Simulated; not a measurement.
Cu Kα1 powder pattern (kinematic, no thermal factors).
2θ (°) (relative intensity): 14.77 (67), 23.06 (82), 25.50 (90), 29.80 (7), 31.16 (51), 33.23 (5), 34.83 (65), 35.66 (36), 37.85 (100), 38.79 (13), 44.35 (43), 45.23 (16), 45.38 (11), 47.13 (4), 48.90 (16), 49.04 (3), 49.53 (3), 49.95 (14), 52.38 (6), 55.70 (16), 56.97 (8), 58.88 (15), 59.00 (10), 59.26 (2), 59.61 (16), 61.26 (7), 61.90 (4), 62.33 (25), 62.87 (14), 63.52 (12), 64.90 (5), 64.98 (6), 65.50 (21), 69.76 (6), 71.11 (2), 71.43 (18), 72.60 (2), 73.53 (5), 73.59 (5), 75.51 (4), 77.46 (2), 78.78 (9), 79.08 (4), 79.13 (6), 80.89 (9), 81.21 (8), 81.80 (3), 82.73 (5), 83.43 (3), 84.87 (11), 85.61 (10), 86.12 (5), 86.91 (1), 87.18 (2), 89.89 (7)

The pattern is computed from a structure relaxed with the program, DFT PBE, scalar-relativistic, plane waves, PAW. No spin polarisation. Its elements are Hg, Na.

Task: Give the structure.

Result: NaHg.
Space group Cmcm (No. 63). a = 3.649 Å, b = 11.982 Å, c = 5.032 Å, α = 90.00°, β = 90.00°, γ = 90.00°
```tsv
atom	site	symmetry	x	y	z
Na	4c	m2m	0.0000	0.6559	0.7500
Hg	4c	m2m	0.0000	0.9248	0.7500
```

A pattern alone doesn't exclude other cells with like lines; this is the one computed.

The structure comes from a generated guess; another structure or a mixture of phases may lie lower.

Wall-clock times with 4 atoms in the input, where recorded: PBE cell relaxation, 2 min; PBE single point, 3 min. They ran on one thread of Intel Xeon Platinum 8175M (Skylake/Cascade Lake). Launch command: `dft run input.yaml --threads 1 --pin off --max-ram 3072MiB --backend cpu --events-out ev --progress --plain --runs-dir out`. This isn't a like-for-like benchmark. The hosts were shared, and the program was a development build.
